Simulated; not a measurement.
Calculated gradients around a point defect for PbS with a Pb vacancy

Defect: a Pb vacancy, cell charge -2, 53 atoms; a supercell of PbS (rock salt type, Fm-3m) built from an entry of the Crystallography Open Database (COD), with the ions relaxed around the defect (PBE).

```cif
data_Pb26S27
_symmetry_space_group_name_H-M 'Fm-3m'
_symmetry_Int_Tables_number 225
_cell_length_a 17.7945
_cell_length_b 17.7945
_cell_length_c 17.7945
_cell_angle_alpha 90.000
_cell_angle_beta 90.000
_cell_angle_gamma 90.000
loop_
_atom_site_label
_atom_site_type_symbol
_atom_site_symmetry_multiplicity
_atom_site_Wyckoff_symbol
_atom_site_fract_x
_atom_site_fract_y
_atom_site_fract_z
Pb1 Pb 48 h 0.1636 0.1636 0.0000
Pb4 Pb 32 f 0.3341 0.1659 0.1659
Pb14 Pb 24 e 0.5000 0.5000 0.3331
S27 S 32 f 0.1672 0.1672 0.1672
S29 S 24 e 0.5000 0.5000 0.1705
S31 S 48 i 0.5000 0.3323 0.3323
S40 S 4 b 0.5000 0.5000 0.5000
```

One atom of each set is listed; the run and its k-mesh use a cell of 53 atoms with edges of 12.58, 12.58, 12.58 Å.

The vacancy sits at fractional position (0.0000, 0.0000, 0.0000).

The numbers come from a DFT calculation (r2SCAN, plane waves and PAW, scalar-relativistic, 500 eV cutoff, Γ-centred 2×2×2 k-points, Fermi–Dirac smearing 0.01 eV, cell charge -2).

Conventions: |V_zz| ≥ |V_yy| ≥ |V_xx|, η = (V_xx − V_yy)/V_zz, C_Q = eQV_zz/h.

Moments used: Q(33S) = -69.40 mb. A dash for C_Q marks nuclei without such a moment.

(1) List the sites by distance from the defect with their parameters.

## Answers

(1) The run is not spin-polarised.

```csv
site,atoms alike,distance (Å),V_zz (10²¹ V/m²),η,C_Q (MHz)
S29,6,3.03,-4.19,0.00,7.04
Pb1,12,4.12,-3.35,0.96,–
S27,8,5.15,0.46,0.00,-0.778
Pb14,6,5.93,-10.10,0.00,–
S31,12,6.62,0.88,0.60,-1.47
Pb4,8,7.26,0.10,0.00,–
S40,1,8.90,0.00,–,0
```

In the pure host every site is cubic and has no gradient, so all of these come from the defect and its images.

The defect repeats with the cell of 53 atoms, so it feels its images. S31, Pb4 and S40 lie about as near to a second image as to the first, so V_zz and η there (zeros too) aren't those beside a lone defect. A uniform background compensates the cell's charge. Spin–orbit coupling is left out, which by the program's warning shifts gradients at and beside heavy atoms such as Pb by some per cent, and by up to a factor of two. With a gap of 0.7 eV on this mesh, small gradients can still move by 0.1 × 10²¹ V/m² or more as the k-mesh gets denser. Where η is near 1 the sign of V_zz means little.

A run of the calculation behind this (53 atoms in its input) took 96 s (wall time) on 4 threads of Arm Neoverse V2, with a peak memory of 6 GiB. The command was `dft run input.yaml --threads 4 --pin off --max-ram 8192MiB --backend cpu --events-out ev --progress --plain --runs-dir out`. The machine was shared, and the program was a development build.
